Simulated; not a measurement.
Computed with an electronic-structure code, DFT PBE, scalar-relativistic, plane waves, PAW. All cells share a 420 eV cutoff and Γ-centred k meshes spaced about 0.3 Å⁻¹ or finer (0.25 for metals, 2π included). No spin polarisation.

These are static total energies at zero pressure.

Compare these two cells of BeS₂, each relaxed at this level.

A.

```
Be S
1.0
    -1.93087    4.45308    2.96049
     1.93087   -4.45308    2.96049
     1.93087    4.45308   -2.96049
Be S
2 4
Direct
  0.25000 0.25000 0.00000
  0.75000 0.75000 0.00000
  0.09794 0.33475 0.43269
  0.90206 0.66525 0.56731
  0.40206 0.83475 0.23680
  0.59794 0.16525 0.76319
```

B.

```
Be S
1.0
     5.54411    0.00000    0.00000
     0.00000    5.54411    0.00000
     0.00000    0.00000    5.54411
Be S
4 8
Direct
  0.00000 0.50000 0.50000
  0.00000 0.00000 0.00000
  0.50000 0.50000 0.00000
  0.50000 0.00000 0.50000
  0.89155 0.10844 0.60845
  0.10844 0.89155 0.39155
  0.60845 0.60845 0.60845
  0.39155 0.39155 0.39155
  0.60845 0.89155 0.10844
  0.39155 0.10844 0.89155
  0.10844 0.60845 0.89155
  0.89155 0.39155 0.10844
```

Question: Which would you expect to be lower, and how large is the difference?

Answer: A is lower, by 25 meV/atom. A has space group Ibam (No. 72), 17.0 Å³/atom and a gap of 1.62 eV on its mesh; B has the pyrite type, space group Pa-3 (No. 205), 14.2 Å³/atom and a gap of 1.48 eV. Counting S atoms around Be (those within 1.25 times the shortest such distance or 1.15 times the sum of covalent radii), A has Be 4 and B has Be 6. A and B both hold S–S pairs. Both come from trial cells of a structure search, whose lowest cell (P-42_1m, 21.5 Å³/atom) lies 149 meV/atom below the lower of the two.

No dispersion correction is applied, so the spacing and binding between layers, chains or molecules are poorly described (Ibam), and this can change margins and order among such cells. Kohn–Sham gaps at this level usually fall short of measured ones. Cells relaxed within their symmetry can be saddle points. Some types were kept out of the candidates beforehand, so the set may lack a known form.

Timing: 3 of the runs behind this (PBE cell relaxation; inputs of 6 to 12 atoms) took 43 to 80 s of wall time each, on one thread of Intel Xeon at 2.7 GHz. Launch command: `dft run input.yaml --threads 1 --pin off --max-ram 2560MiB --backend cpu --events-out ev --progress --plain --runs-dir out`. The hosts were shared, and the program was a development build.
